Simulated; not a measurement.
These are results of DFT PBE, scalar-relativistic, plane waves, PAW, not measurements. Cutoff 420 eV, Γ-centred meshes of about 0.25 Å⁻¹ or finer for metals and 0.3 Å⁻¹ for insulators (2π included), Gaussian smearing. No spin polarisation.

These are static total energies at zero pressure.

Two relaxed structures of ZrTa₃Ge₄:

A.

```cif
data_structure
_symmetry_space_group_name_H-M 'Pm'
_symmetry_Int_Tables_number 6
_cell_length_a 5.1143
_cell_length_b 4.2677
_cell_length_c 6.3891
_cell_angle_alpha 90.000
_cell_angle_beta 90.794
_cell_angle_gamma 90.000
_cell_volume 139.44
loop_
_atom_site_label
_atom_site_type_symbol
_atom_site_symmetry_multiplicity
_atom_site_Wyckoff_symbol
_atom_site_fract_x
_atom_site_fract_y
_atom_site_fract_z
_atom_site_occupancy
Zr1 Zr 1 a 0.15136 0.00000 0.18225 1
Ta1 Ta 1 a 0.34732 0.00000 0.68293 1
Ta2 Ta 1 b 0.65123 0.50000 0.31877 1
Ta3 Ta 1 b 0.85126 0.50000 0.81607 1
Ge1 Ge 1 a 0.65774 0.00000 0.04057 1
Ge2 Ge 1 b 0.34549 0.50000 0.94439 1
Ge3 Ge 1 b 0.16211 0.50000 0.46448 1
Ge4 Ge 1 a 0.83348 0.00000 0.55053 1
```

B.

```cif
data_structure
_symmetry_space_group_name_H-M 'Pmm2'
_symmetry_Int_Tables_number 25
_cell_length_a 3.4997
_cell_length_b 4.1505
_cell_length_c 9.5930
_cell_angle_alpha 90.000
_cell_angle_beta 90.000
_cell_angle_gamma 90.000
_cell_volume 139.34
loop_
_atom_site_label
_atom_site_type_symbol
_atom_site_symmetry_multiplicity
_atom_site_Wyckoff_symbol
_atom_site_fract_x
_atom_site_fract_y
_atom_site_fract_z
_atom_site_occupancy
Zr1 Zr 1 a 0.00000 0.00000 0.85957 1
Ta1 Ta 1 d 0.50000 0.50000 0.63384 1
Ta2 Ta 1 c 0.50000 0.00000 0.36296 1
Ta3 Ta 1 b 0.00000 0.50000 0.14126 1
Ge1 Ge 1 a 0.00000 0.00000 0.58237 1
Ge2 Ge 1 b 0.00000 0.50000 0.41226 1
Ge3 Ge 1 c 0.50000 0.00000 0.09297 1
Ge4 Ge 1 d 0.50000 0.50000 0.91477 1
```

Problem. Which is lower in energy, and by how much?

Solution. A is lower, by 27 meV/atom. A has space group Pm (No. 6), 17.4 Å³/atom and no gap on its mesh; B has space group Pmm2 (No. 25), 17.4 Å³/atom and no gap. Counting Ge atoms around Ta and Zr (those within 1.25 times the shortest such distance or 1.15 times the sum of covalent radii, 1.27 where that leaves under three), A and B both have Zr 7, Ta 7. B holds Ge–Ge chains (shortest 2.64 Å); in A the shortest Ge–Ge distance is 2.73 Å, near bonding range too. Both come from trial cells of a structure search, whose lowest cell (R3, 17.6 Å³/atom) lies 113 meV/atom below the lower of the two.

The k mesh leaves some 4 meV/atom of noise in the energy of each metallic cell. Spin–orbit coupling, which can matter for Ta, is left out. Trial moments fell under 0.15 μB along the way in Pm and Pmm2; another start might hold them. Cells relaxed within their symmetry can be saddle points. Some candidate types were left out of the draw beforehand, so a known form may be missing.

Wall times with 8 atoms in the input, where recorded: PBE single point (2 runs), 88 s to 1.9 min each; PBE cell relaxation (3 runs), 3.3 to 15 min each. They ran on one thread of Intel Xeon Platinum 8259CL (Skylake/Cascade Lake). Launch command: `dft run input.yaml --threads 1 --pin off --max-ram 2560MiB --backend cpu --events-out ev --progress --plain --runs-dir out`. The times give a sense of scale, and aren't a controlled comparison. The hosts were shared, and the program was a development build.
